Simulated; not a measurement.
The calculation used DFT PBE, scalar-relativistic, plane waves, PAW. All cells share a 420 eV cutoff and Γ-centred k meshes spaced about 0.3 Å⁻¹ or finer (0.25 for metals, 2π included). No spin polarisation.

Temperature and zero-point effects are left out.

Compare these two cells of Zn3CdSe4, each relaxed at this level.

A.

```yaml
crystal:
  lattice:
    - [-2.92542, 2.92542, 5.83336]
    - [2.92542, -2.92542, 5.83336]
    - [2.92542, 2.92542, -5.83336]
  atoms:
    - { symbol: Zn, position: [0.25000, 0.75000, 0.50000] }
    - { symbol: Zn, position: [0.75000, 0.25000, 0.50000] }
    - { symbol: Zn, position: [0.50000, 0.50000, 0.00000] }
    - { symbol: Cd, position: [0.00000, 0.00000, 0.00000] }
    - { symbol: Se, position: [0.39394, 0.86738, 0.00000] }
    - { symbol: Se, position: [0.86738, 0.39394, 0.00000] }
    - { symbol: Se, position: [0.13262, 0.13262, 0.52656] }
    - { symbol: Se, position: [0.60606, 0.60606, 0.47344] }
```

B.

```yaml
crystal:
  lattice:
    - [5.84900, 0.00000, 0.00000]
    - [0.00000, 5.84900, 0.00000]
    - [0.00000, 0.00000, 5.84900]
  atoms:
    - { symbol: Zn, position: [0.50000, 0.50000, 0.00000] }
    - { symbol: Zn, position: [0.50000, 0.00000, 0.50000] }
    - { symbol: Zn, position: [0.00000, 0.50000, 0.50000] }
    - { symbol: Cd, position: [0.00000, 0.00000, 0.00000] }
    - { symbol: Se, position: [0.73900, 0.26100, 0.73900] }
    - { symbol: Se, position: [0.26100, 0.73900, 0.73900] }
    - { symbol: Se, position: [0.26100, 0.26100, 0.26100] }
    - { symbol: Se, position: [0.73900, 0.73900, 0.26100] }
```

Question: Which would you expect to be lower, and how large is the difference?

Answer: A is lower, by 5 meV/atom. A has Zn and Cd ordered on zinc blende sites, space group I-42m (No. 121), 25.0 Å³/atom and a gap of 0.93 eV on its mesh; B has Zn and Cd ordered on zinc blende sites, space group P-43m (No. 215), 25.0 Å³/atom and a gap of 0.92 eV. In A, around Zn on a site of symmetry -4 lie 4 Se at 2.50 Å; around Cd lie 4 Se at 2.66 Å; Se is surrounded by 3 Zn at 2.48–2.50 Å and 1 Cd at 2.66 Å; 1 more site not described. In B, Zn has 4 Se at 2.50 Å; Cd is surrounded by 4 Se at 2.64 Å; around Se lie 3 Zn at 2.50 Å and 1 Cd at 2.64 Å. Both come from trial cells of a structure search.

Kohn–Sham gaps at this level usually fall short of measured ones. With atoms moved at random, A came back. B had no clear such test and can be a saddle point.

Of two of the runs behind this (PBE cell relaxation; inputs of 8 atoms), the shorter needed 49 s of wall time and the longer 2.5 min, on one thread of Intel Xeon 6975P-C (Granite Rapids). Launch command: `dft run input.yaml --threads 1 --pin off --max-ram 2560MiB --backend cpu --events-out ev --progress --plain --runs-dir out`. The hosts were shared with other jobs. The program was a development build.
